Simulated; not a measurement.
# La2GePd2: input and output

Input file of the program:

```yaml
crystal:
  lattice:
    - [-5.25894879, 0.0, 2.92103851]
    - [0.0, 0.0, 5.84207701]
    - [0.0, 8.04681227, 2.92103851]
  atoms:
    - { symbol: Pd, position: [0.82116, 0.56043, 0.25272] }
    - { symbol: Pd, position: [0.17884, 0.63431, 0.74728] }
    - { symbol: Pd, position: [0.67884, 0.63159, 0.75272] }
    - { symbol: Pd, position: [0.32116, 0.06315, 0.24728] }
    - { symbol: Ge, position: [0.0, 0.3574, 0.0] }
    - { symbol: Ge, position: [0.5, 0.6074, 0.5] }
    - { symbol: La, position: [0.83136, 0.97979, 0.40606] }
    - { symbol: La, position: [0.16864, 0.21721, 0.59394] }
    - { symbol: La, position: [0.66864, 0.06115, 0.90606] }
    - { symbol: La, position: [0.33136, 0.63585, 0.09394] }
  symmetry: { tolerance: 0.0003 }
kpoints:
  mp_grid: { grid: [5, 5, 5], shift: [0, 0, 0] }
  band_path:
    path:
      - [0.0, 0.0, 0.0]
      - [0.5, 0.0, 0.0]
      - [0.5, 0.0, 0.5]
      - [0.0, 0.0, 0.5]
      - [0.0, 0.0, 0.0]
      - [-0.3600721, -0.7201442, -0.3600721]
      - [0.3600721, -0.2798558, 0.3600721]
      - [0.5, 0.0, 0.5]
      - [0.5, 0.0, 0.0]
      - [0.29418554, -0.41162892, -0.20581446]
      - [-0.29418554, -0.58837108, 0.20581446]
    npoints: 6
magnetization:
  spin_polarized: false
scf:
  occupations: { method: cold, width: 0.0369 }
  lower_state_search: "off"
  max_iter: 200
hamiltonian:
  pseudopotentials: { kind: paw }
  xc: r2scan
basis:
  ecutwfc: 500
  fft_grid_basis: typed
output:
  forces: true
  stress: true
  eigenvalues: true
  bader: true
  populations: true
  elf: true
  write_potential: true
  volumetric_format: npy
  dos:
    e_range: [-12, 8]
    de: 0.05
    projected: { site_lists: { Ge: [Ge], La: [La], Pd: [Pd] } }
checkpoint:
  read: saved_state
```

The saved state is an earlier solution for the same cell, perhaps on another mesh. 

Excerpt of what it printed:

```
SCF iter   1: F=—  Δρ=1.44e-3  dr2=7.18e-3  dr2_τ=1.74e-3
SCF iter   2: F=—  S|Δr|=    0.00e0  Δρ=7.49e-4  dr2=1.20e-3  dr2_τ=2.13e-4
SCF iter   3: F=—  S|Δr|=    0.00e0  Δρ=4.11e-4  dr2=6.13e-4  dr2_τ=2.98e-5
SCF iter   4: F=—  S|Δr|=    0.00e0  Δρ=1.27e-4  dr2=3.36e-5  dr2_τ=2.61e-6
SCF iter   5: F=—  S|Δr|=    0.00e0  Δρ=3.77e-5  dr2=4.76e-6  dr2_τ=1.38e-7
SCF iter   6: F=—  S|Δr|=    0.00e0  Δρ=2.14e-5  dr2=1.57e-6  dr2_τ=2.06e-8
SCF iter   7: F=—  S|Δr|=    0.00e0  Δρ=9.42e-6  dr2=3.25e-7  dr2_τ=1.02e-8
SCF iter   8: F=-61615.6629 eV  S|Δr|=    0.00e0  Δρ=3.25e-6  dr2=4.29e-8  dr2_τ=9.08e-10
Free energy (F): -61615.6629 eV
Harris-Foulkes:  -61615.6629 eV  (|F-HF|=2.62e-8)
Internal energy: -61615.6637 eV  (E = F + TS)
E sigma→0 (E₀):  -61615.6632 eV
Entropy (-TS):   0.0008 eV (0.076 meV/atom)
Fermi energy:    13.2859 eV
--- Forces (eV/Å), atoms counted from 1 ---
  atom   1  Pd    -0.1565     0.0101     0.0526
  atom   2  Pd     0.1565    -0.0101     0.0526
  atom   3  Pd     0.1565     0.0101     0.0526
  atom   4  Pd    -0.1565    -0.0101     0.0526
  atom   5  Ge     0.0000     0.0000    -0.1299
  atom   6  Ge     0.0000     0.0000    -0.1299
  atom   7  La     0.0630    -0.1212     0.0124
  atom   8  La    -0.0630     0.1212     0.0124
  atom   9  La    -0.0630    -0.1212     0.0124
  atom  10  La     0.0630     0.1212     0.0124
--- Stress (GPa, compression-positive) ---
       -5.6539       0.0000       0.0000
        0.0000      -4.2355       0.0000
        0.0000       0.0000      -5.1563
  P = ⅓ Tr σ = -5.0152 GPa (-50.152 kbar)
--- Bader charges: 10 sites ---
  site symbol  charge [e]  shift [e]
     0     Pd     -1.0675     0.0002
     1     Pd     -1.0675     0.0002
     2     Pd     -1.0675     0.0002
     3     Pd     -1.0675     0.0002
     4     Ge     -0.6399     0.0003
     5     Ge     -0.6399     0.0003
     6     La      1.3875     0.0000
     7     La      1.3874     0.0000
     8     La      1.3874     0.0000
     9     La      1.3874     0.0000
```

Origin: a known structure type with other elements, at an estimated volume, so it need not be a known compound. Caveats: f levels without a U or exact exchange are poorly placed.

Timing: the run behind this (10 atoms in its input) took 5.6 min (wall time) on one thread (processor not recorded). The program was a development build.
